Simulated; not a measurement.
## 6 guesses for TmO4 and where they end

Theory: DFT PBE, scalar-relativistic, plane waves, PAW, and for the lanthanide a 4f-in-core norm-conserving potential. Settings: cutoff 690 eV, Γ-centred meshes spaced at most about 0.3 Å⁻¹, and about 0.25 Å⁻¹ or finer for metals (2π included), Gaussian smearing. No spin polarisation in the final relaxations.

Each guess was relaxed in cell and atoms at zero pressure, within the symmetry of its start. These are static total energies at zero pressure. Coordination counts O atoms around Tm (those within 1.25 times the shortest such distance or 1.15 times the sum of covalent radii, 1.27 where that leaves under three).

| guess | made from | start group | V start (Å³/atom) | end group | V end (Å³/atom) | coordination at the end | gap on mesh (eV) | E over the lowest end (meV/atom) |
| --- | --- | --- | --- | --- | --- | --- | --- | --- |
| 1 | SbPb4 type | R-3m | 12.1 | R-3m | 16.0 | Tm 6 | 0 | 108 |
| 2 | MnGa4 type | Im-3m | 11.8 | Im-3m | 13.6 | Tm 8 | 0 | 285 |
| 3 | Mn4N type | Pm-3m | 12.3 | ? | ? | ? | ? | ? |
| 4 | random cell | P4/mmm | 14.9 | P4/mmm | 17.5 | Tm 8 | 0 | 138 |
| 5 | random cell | F-43m | 13.2 | F-43m | 11.0 | Tm 12 | 0 | 255 |
| 6 | NbF4 type | I4/mmm | 13.1 | I4/mmm | 12.2 | Tm 6 | 0 | 0 |

Guess 3 as it starts:

```
CELL_PARAMETERS angstrom
3.94603 0.00000 0.00000
0.00000 3.94603 0.00000
0.00000 0.00000 3.94603
ATOMIC_POSITIONS crystal
Tm 0.50000 0.50000 0.50000
O 0.00000 0.00000 0.00000
O 0.50000 0.50000 0.00000
O 0.50000 0.00000 0.50000
O 0.00000 0.50000 0.50000
```

Q: Fill in the missing row: what does this guess relax into, and where does it rank?

A: It ends in space group Pm-3m (No. 221), with a = 4.332 Å, 16.3 Å³/atom and no gap; its coordination is Tm 6. It lies 0.74 eV/atom over the lowest end, above guess 2 and so the highest of the set. Counting O atoms around Tm, this end and the lowest (guess 6) both have Tm 6. The lowest (guess 6) holds O–O pairs (shortest 1.27 Å, as in superoxide); in this end the shortest O–O distance is 3.06 Å.

```yaml
crystal:
  lattice:
    - [4.33199, 0.00000, 0.00000]
    - [0.00000, 4.33199, 0.00000]
    - [0.00000, 0.00000, 4.33199]
  atoms:
    - { symbol: Tm, position: [0.50000, 0.50000, 0.50000] }
    - { symbol: O, position: [0.00000, 0.00000, 0.00000] }
    - { symbol: O, position: [0.50000, 0.50000, 0.00000] }
    - { symbol: O, position: [0.50000, 0.00000, 0.50000] }
    - { symbol: O, position: [0.00000, 0.50000, 0.50000] }
```

The zero of energy is the elements' standard structures at the same level (O₂ as a molecule); no fitted shifts are applied.

Q: Is the lowest end bound against the elements?

A: Yes: its formation energy is −0.81 eV/atom. A negative formation energy is needed for stability but isn't enough: competing phases decide.

Weakly bound directions are ill-defined at this level, which has no dispersion term (R-3m), and this can change margins and order among such cells. In I4/mmm, R-3m, P4/mmm, F-43m, Im-3m and others an odd number of valence electrons (the lanthanide is held trivalent, its 4f shell in the core) allows no gap without spin; another valence of the lanthanide, a larger cell or a magnetic state could open one. A magnetic state wasn't ruled out in cells without spin, among them I4/mmm, R-3m, P4/mmm, Im-3m, Pm-3m. Cells relaxed within their symmetry can be saddle points. A lower structure may well exist outside this small set. Some candidate types were left out of the draw beforehand, so a known form may be missing.

The lanthanide is trivalent by construction, without f bands, f moments or other valences. The reference runs of the other elements, and any phases without the lanthanide, used 420 eV, which shifts energies against them by under 10 meV/atom. The lanthanide's reference is the lowest of its hcp, dhcp and fcc cells.

Cost: 6 of the runs behind this (PBE cell relaxation; inputs of 5 atoms) took 31 s to 6.6 min of wall time each (median 93 s), on one thread of Intel Xeon at 2.7 GHz. Launch command: `dft run input.yaml --threads 1 --pin off --max-ram 2560MiB --backend cpu --events-out ev --progress --plain --runs-dir out`. The hosts were shared with other jobs. The program was a development build.
